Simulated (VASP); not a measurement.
Input of a VASP 6.6.1 run:

File INCAR:

```
SYSTEM = TiAl
PREC     = Accurate       ! precision mode
ENCUT    = 520            ! plane-wave cutoff, eV
EDIFF    = 1E-6           ! SCF threshold, eV
ISMEAR   = 1              ! smearing method
SIGMA    = 0.1            ! smearing width, eV
LREAL    = .FALSE.        ! projectors in reciprocal space
LASPH    = .TRUE.         ! aspherical terms in the spheres
NELM     = 100            ! most SCF steps
ALGO     = Fast           ! electronic algorithm
ISIF     = 2              ! what is computed and relaxed
LWAVE    = .FALSE.        ! write WAVECAR
LCHARG   = .FALSE.        ! write CHGCAR
LDIPOL   = .TRUE.       
IDIPOL   = 3            
DIPOL    = 0.5 0.5 0.497
GGA      = PS             ! functional
NBANDS   = 40             ! bands
```

File KPOINTS:

```
regular mesh
0
G
  10 10 1
  0 0 0
```

File POSCAR:

```
TiAl
1.0
    2.8980720095      0.0000000000      0.0000000000
   -1.4490360048      2.5098039822      0.0000000000
    0.0000000000      0.0000000000     28.4342552129
Ti Al
4 4
Direct
    0.3333333333      0.6666666667      0.2110130881
    0.6666666667      0.3333333333      0.2858267223
    0.3333333333      0.6666666667      0.3686035947
    0.6666666667      0.3333333333      0.4457443004
    0.6666666667      0.3333333333      0.5426800289
    0.3333333333      0.6666666667      0.6252122801
    0.0000000000      1.0000000000      0.7084240165
    0.6666666667      0.3333333333      0.7917215192
```

Potentials or basis: VASP PAW PBE potentials, release 64 (Ti_sv, Al).

Command:

```sh
$ cat potpaw_PBE.64/Ti_sv/POTCAR potpaw_PBE.64/Al/POTCAR > POTCAR
$ mpirun -np 1 vasp_std > vasp.out
```

Task: What does it give for the band gap on the k mesh?

Result: None (metal or under the smearing width).

Task: Predict the largest force.

Result: 0.077 eV/Å.

Forces in eV/Å, atoms in the order of the input:
```
Ti   0.000  0.000  0.008
Ti   0.000  0.000 -0.077
Ti   0.000  0.000  0.026
Ti   0.000  0.000  0.028
Al   0.000  0.000  0.008
Al   0.000  0.000  0.017
Al   0.000  0.000 -0.017
Al   0.000  0.000  0.007
```

Caveat: the PAW data sets were made with another functional, which shifts forces and pressure a little.

The PBEsol single point behind this (8 atoms in its input) took 5.1 min on one MPI rank of Intel Xeon Platinum 8488C (Sapphire Rapids). The host was shared with other jobs.
